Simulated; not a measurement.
Two free-standing sheets computed with an electronic-structure code: MgO (honeycomb monolayer, relaxed with r2SCAN, a = 3.273 Å); P (buckled honeycomb monolayer, relaxed with r2SCAN, a = 3.273 Å). These are one-electron levels of isolated sheets against the vacuum level; interface dipoles and quasiparticle corrections are left out. Simulated, non-magnetic, generated structures, which need not be known phases.

```tsv
level	MgO valence top (eV)	MgO conduction bottom (eV)	P valence top (eV)	P conduction bottom (eV)
PBE	-5.56	-2.12	-6.16	-4.30
r2SCAN	-5.86	-1.80	-6.39	-4.25
HSE06	-6.56	-1.73	-6.71	-4.04
PBE0	-6.97	-1.40	-7.08	-3.70
```

Work out the band offsets of the pair with HSE06.
Valence offset: -6.56 − (-6.71) = 0.15 eV, with MgO on top. Conduction offset: |-1.73 − (-4.04)| = 2.31 eV, with P lower.

Which type of alignment is that, and where do carriers collect?
Type II: holes collect in MgO and electrons in P, across an interlayer gap of -4.04 − (-6.56) = 2.52 eV. All levels in the table give this type.

What is the lattice mismatch?
(3.273 − 3.273)/3.273 = 0.0 %, small enough for a commensurate stack with little strain.

Do the edges of MgO straddle the water redox levels at pH 0, −4.44 and −5.67 eV?
The conduction bottom, -1.73 eV, lies 2.71 eV above H⁺/H₂, and the valence top, -6.56 eV, 0.89 eV below O₂/H₂O: yes, before overpotentials and solvation.

Where an edge lies off the special points, it is a point of the mesh or the k point where a search put PBE's edge or least direct gap, reused for the other functionals, whose own edges may lie a little apart; PBE's own value is read along its path and can be a few hundredths of an eV high.

The meshes of the hybrids are coarse, so their gaps aren't converged to the digits shown.

Time and hardware: 12 timed runs behind this (inputs of 2 atoms) took 1.8 to 71 s of wall time each (median 9.4 s), on 2 threads of AMD EPYC 7R13 (Zen 3), plus one NVIDIA H100 GPU for 8 of the runs. For example: PBE band structure (2 runs), 1.8 to 2.8 s each on 2 threads; PBE relaxation (2 runs), 4 to 71 s each on one NVIDIA H100 GPU, with 2 threads. This isn't a like-for-like benchmark. The hosts were shared, and the program was a development build.
